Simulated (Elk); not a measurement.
## Band table of a virtual crystal with nuclear charges 27.41

```
cell (Å)
  0.0000 1.7582 1.7582
  1.7582 0.0000 1.7582
  1.7582 1.7582 0.0000
atom  nuclear charge  fractional position
  1  27.41  0.0000 0.0000 0.0000
```

The cell is a prototype at a set volume, not relaxed; it needn't be the stable phase.

Level of theory: DFT with PBEsol, scalar-relativistic, in Elk 11.2.3 (with local patches); a Γ-centred 19×19×19 k mesh, Fermi–Dirac smearing of 0.082 eV, R·Kmax = 7.5, lmax = 8, sphere radii Z=27.41 2.17 bohr, no spin polarisation. all-electron APW+lo with Dirac cores.

This run: fcc structure.

Fractional nuclear charges stand for the mean of neighbouring elements (virtual-crystal approximation).

Spin polarisation is left out, though a magnetic state may lie lower. Elk's basis wasn't converged run by run.

Path points, in fractions of the reciprocal vectors: Γ (0.000, 0.000, 0.000), X (0.500, 0.000, 0.500), U (0.625, 0.250, 0.625), K (0.375, 0.375, 0.750), L (0.500, 0.500, 0.500), W (0.500, 0.250, 0.750). The distance column jumps between branches of the path. Levels in eV from the Fermi level; bands 4 to 9, counted from the lowest band of the run. The gap is zero.

```
# k(1/Å) point b4 b5 b6 b7 b8 b9
0.000 Γ -8.97 -1.87 -1.87 -1.87 -0.64 -0.64
0.255 - -8.70 -1.98 -1.79 -1.79 -0.74 -0.60
0.511 - -7.92 -2.28 -1.55 -1.55 -1.00 -0.50
0.766 - -6.73 -2.69 -1.30 -1.16 -1.16 -0.34
1.021 - -5.43 -3.13 -1.30 -0.68 -0.68 -0.16
1.276 - -4.63 -3.52 -0.37 -0.19 -0.19 0.00
1.532 - -4.47 -3.76 0.12 0.21 0.21 1.40
1.787 X -4.48 -3.85 0.16 0.36 0.36 2.52
1.997 - -4.38 -3.79 -0.13 0.07 0.33 3.18
2.208 - -4.10 -3.62 -0.91 -0.17 0.24 4.51
2.419 U -3.70 -3.39 -1.61 -0.48 0.06 6.10
3.513 K -3.70 -3.39 -1.61 -0.48 0.06 6.10
3.750 - -3.31 -3.13 -2.19 -0.81 -0.18 4.92
3.987 - -3.54 -2.65 -2.53 -1.05 -0.47 2.72
4.223 - -4.42 -2.65 -2.20 -1.16 -0.81 1.23
4.460 - -5.71 -2.58 -1.84 -1.14 -1.13 0.29
4.697 - -7.01 -2.38 -1.64 -1.43 -1.00 -0.29
4.934 - -8.06 -2.13 -1.67 -1.66 -0.84 -0.57
5.171 - -8.74 -1.95 -1.82 -1.80 -0.70 -0.63
5.408 Γ -8.97 -1.87 -1.87 -1.87 -0.64 -0.64
5.666 - -8.70 -1.95 -1.81 -1.81 -0.67 -0.67
5.924 - -7.91 -2.14 -1.67 -1.67 -0.69 -0.69
6.182 - -6.72 -2.28 -1.64 -1.64 -0.54 -0.54
6.440 - -5.47 -2.05 -1.74 -1.74 -0.23 -0.23
6.698 - -4.77 -1.86 -1.86 -1.07 0.05 0.05
6.955 L -4.61 -1.90 -1.90 -0.26 0.16 0.16
7.166 - -4.49 -2.01 -1.82 -0.98 0.15 1.08
7.377 - -4.14 -2.34 -1.63 -1.58 0.11 2.35
7.587 - -3.66 -2.79 -2.07 -1.23 0.07 3.78
7.798 - -3.18 -3.17 -2.37 -0.88 0.10 5.35
8.008 - -3.43 -2.79 -2.57 -0.74 0.26 6.99
8.219 W -3.52 -2.65 -2.65 -0.75 0.35 8.11
8.442 - -3.70 -3.18 -1.95 -0.56 0.36 6.29
8.666 - -4.06 -3.56 -1.11 -0.22 0.36 4.64
8.889 - -4.37 -3.78 -0.20 0.06 0.36 3.24
9.112 X -4.48 -3.85 0.16 0.36 0.36 2.52
```

The Elk run behind this needed 35 s on one thread of Arm Neoverse N1. Command: `OMP_NUM_THREADS=1 elk`. The host was shared with other jobs.
